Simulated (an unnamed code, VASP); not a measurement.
ZnO: VASP beside the unnamed code

```xyz
8
Lattice="3.2500 0.0000 0.0000 0.0000 5.2100 0.0000 0.0000 0.0000 5.5756" Properties=species:S:1:pos:R:3 pbc="T T T"
Zn    0.0000    0.0012    0.0030
Zn    1.6250    2.6062    0.9263
Zn    1.6250    0.0012    2.7907
Zn    0.0000    2.6062    3.7141
O     0.0000    1.9786    0.0061
O     1.6250    4.5836    0.9231
O     1.6250    1.9786    2.7939
O     0.0000    4.5836    3.7109
```

Alike in both runs: task single point; functional PBE; k mesh 4 × 3 × 3; no spin polarisation.

```csv
,VASP,unnamed code
version,VASP 6.6.1,unnamed code
potentials or method,"VASP PAW PBE potentials, release 64 (Zn, O)","scalar-relativistic, plane waves, PAW"
plane-wave cutoff (eV),520,420
occupations,"gaussian, width 0.01 eV",fixed
valence electrons in the cell,72,72
```

|  | VASP | unnamed code | unnamed code less VASP |
| --- | --- | --- | --- |
| gap on the k mesh at the Fermi level (eV) | 0.78 | 0.80 | +0.015 |
| least direct gap on the mesh (eV) | 0.78 | 0.80 | +0.015 |

Caveats: the k mesh is coarse (spacing up to 0.48 Å⁻¹), so the values aren't converged. PBE gaps usually lie below the measured ones, often by a third to a half.

How long it took:

|  | VASP | unnamed code |
| --- | --- | --- |
| wall time | not given | 0.78 s |
| run on | 1 core | 4 threads |
| processor | Intel Xeon 6975P-C (Granite Rapids) | Intel Xeon 6975P-C (Granite Rapids) |
| launch command | `mpirun -np 1 vasp_std > vasp.out` | `dft run input.yaml --threads 4 --pin off --max-ram 11264MiB --backend cpu --events-out ev --progress --plain --runs-dir out` |

Each time is that of a single run on a shared host, so it is rough. A time includes anything else that the run computed. The unnamed code was a development build. These times show the scale of the cost.
